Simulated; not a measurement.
Structure: BaCaTe2 as one 4-atom ordering (R-3m) on the rocksalt lattice, at its r2SCAN minimum. It is trigonal, R-3m (No. 166); a = 4.748 Å, c = 23.337 Å in the conventional setting, 37.96 Å³ an atom. Ca is surrounded by 6 Te at 3.25 Å; Ba is surrounded by 6 Te at 3.48 Å; Te is surrounded by 3 Ca at 3.25 Å and 3 Ba at 3.48 Å.

```
Ca Ba Te
1.0
     2.37387    1.37056    7.77908
    -2.37387    1.37056    7.77908
     0.00000   -2.74111    7.77908
Ca Ba Te
1 1 2
Direct
  0.00000 0.00000 0.00000
  0.50000 0.50000 0.50000
  0.25848 0.25848 0.25848
  0.74152 0.74152 0.74152
```

4 runs of the program on this cell differ in the functional (and in the settings that go with it). Levels are in eV from each run's valence top; v1 is the last filled band, c1 the first empty one.

Run A, mean stress -0.2 GPa (compression positive):
```tsv
point	v4	v3	v2	v1	c1	c2
Γ	-1.25	-0.09	-0.09	0.00	4.14	4.45
T	-0.82	-0.82	-0.70	-0.70	4.25	4.64
H₂	-1.97	-1.68	-1.07	-0.94	4.38	4.78
```

Run B, mean stress 0.0 GPa (compression positive):
```tsv
point	v4	v3	v2	v1	c1	c2
Γ	-1.14	-0.08	-0.08	0.00	3.22	3.37
T	-0.76	-0.76	-0.64	-0.64	3.27	3.58
H₂	-1.75	-1.49	-0.96	-0.84	3.31	3.69
```

Run C, mean stress +0.1 GPa (compression positive):
```tsv
point	v4	v3	v2	v1	c1	c2
Γ	-1.14	-0.08	-0.08	0.00	2.71	2.90
T	-0.76	-0.76	-0.64	-0.64	2.83	3.08
H₂	-1.73	-1.47	-0.96	-0.83	2.88	3.25
```

Run D, mean stress -0.1 GPa (compression positive):
```tsv
point	v4	v3	v2	v1	c1	c2
Γ	-1.21	-0.09	-0.09	0.00	3.50	3.77
T	-0.79	-0.79	-0.67	-0.67	3.59	3.98
H₂	-1.90	-1.62	-1.03	-0.90	3.71	4.11
```

Question: Match the runs to PBE, r2SCAN, HSE06, PBE0.

Answer: A is PBE0, B is r2SCAN, C is PBE, D is HSE06. In order of the gap: PBE 1.49, r2SCAN 1.85, HSE06 2.20, PBE0 2.84 eV.

No spin polarisation. The prototype was imposed, so other structures may be more stable.

No spin-orbit coupling is included; it can move band edges with weight on the heavy atoms by tenths of an eV.

The stress of a hybrid is loosely converged in these runs.

Wall times with 4 atoms in the input: PBE band structure, 6.8 s; r2SCAN single point, 8.9 s; PBE relaxation, 18 s; r2SCAN relaxation, 20 s; PBE0 single point, 2.8 min; HSE06 single point, 3.1 min. They ran on 2 threads (processor not recorded). The times give a sense of scale, and aren't a controlled comparison. The program was a development build.
